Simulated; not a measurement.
An ordered 8-atom cell of Al3GaN4 on the zincblende lattice (P-4m2), relaxed with r2SCAN. The symmetry is P-4m2 (No. 115, tetragonal); conventional cell a = 3.115 Å, c = 8.789 Å, 10.66 Å³ an atom. Around Al lie 4 N at 1.89–1.90 Å; around N lie 4 Al at 1.90 Å; around Al lie 4 N at 1.90 Å; around N lie 2 Al at 1.89 Å and 2 Ga at 1.94 Å; around Ga lie 4 N at 1.94 Å.

```cif
data_structure
_symmetry_space_group_name_H-M 'P-4m2'
_symmetry_Int_Tables_number 115
_cell_length_a 3.1149
_cell_length_b 3.1149
_cell_length_c 8.7889
_cell_angle_alpha 90.000
_cell_angle_beta 90.000
_cell_angle_gamma 90.000
_cell_volume 85.27
loop_
_atom_site_label
_atom_site_type_symbol
_atom_site_symmetry_multiplicity
_atom_site_Wyckoff_symbol
_atom_site_fract_x
_atom_site_fract_y
_atom_site_fract_z
_atom_site_occupancy
Al1 Al 2 e 0.00000 0.00000 0.75377 1
N1 N 2 g 0.00000 0.50000 0.87677 1
Al2 Al 1 b 0.50000 0.50000 0.00000 1
N2 N 2 g 0.00000 0.50000 0.36780 1
Ga1 Ga 1 c 0.50000 0.50000 0.50000 1
```

3 runs of a plane-wave code on this cell differ in the functional (and in the settings that go with it). Levels are in eV from each run's valence top; v1 is the last filled band, c1 the first empty one.

Run A, mean stress -0.6 GPa (compression positive):
```
point     v2     v1    c1    c2
    Γ   0.00   0.00  5.30  5.47
    X  -0.65  -0.40  8.26  9.10
    M  -2.24  -2.23  5.18  5.18
    Z  -0.21  -0.21  5.97  6.26
    R  -0.90  -0.40  8.64  9.57
    A  -2.67  -2.67  6.34  6.34
```

Run B, mean stress -0.5 GPa (compression positive):
```
point     v2     v1    c1    c2
    Γ   0.00   0.00  4.57  4.75
    X  -0.64  -0.39  7.51  8.35
    M  -2.23  -2.22  4.45  4.45
    Z  -0.20  -0.20  5.23  5.52
    R  -0.88  -0.39  7.89  8.81
    A  -2.65  -2.65  5.60  5.60
```

Run C, mean stress 0.0 GPa (compression positive):
```
point     v2     v1    c1    c2
    Γ   0.00   0.00  3.94  3.98
    X  -0.61  -0.39  6.63  7.61
    M  -2.11  -2.11  3.82  3.82
    Z  -0.19  -0.19  4.59  4.83
    R  -0.81  -0.39  6.95  8.02
    A  -2.51  -2.51  4.94  4.94
```

Problem. Match the runs to r2SCAN, HSE06, PBE0.

Solution. A is PBE0, B is HSE06, C is r2SCAN. In order of the gap: r2SCAN 3.82, HSE06 4.45, PBE0 5.18 eV. The stress vanishes for r2SCAN, which relaxed the cell.

Values at 0 K without nuclear motion; spin polarisation is off, and the phase may be a hypothetical one.

The program warns that its thresholds are loose for a hybrid's stress.

The meshes of the hybrids are coarse, so their gaps aren't converged to the digits shown.

Wall times with 8 atoms in the input: PBE band structure, 5.5 s; r2SCAN single point, 7.8 s; PBE relaxation, 24 s; r2SCAN relaxation, 24 s; PBE0 single point, 55 s; HSE06 single point, 56 s. They ran on 4 threads of Arm Neoverse V1. Launch command: `dft run input.yaml --threads 4 --pin off --max-ram 6451MiB --backend cpu --events-out ev --progress --plain --runs-dir out`. This isn't a like-for-like benchmark. The hosts were shared, and the program was a development build.
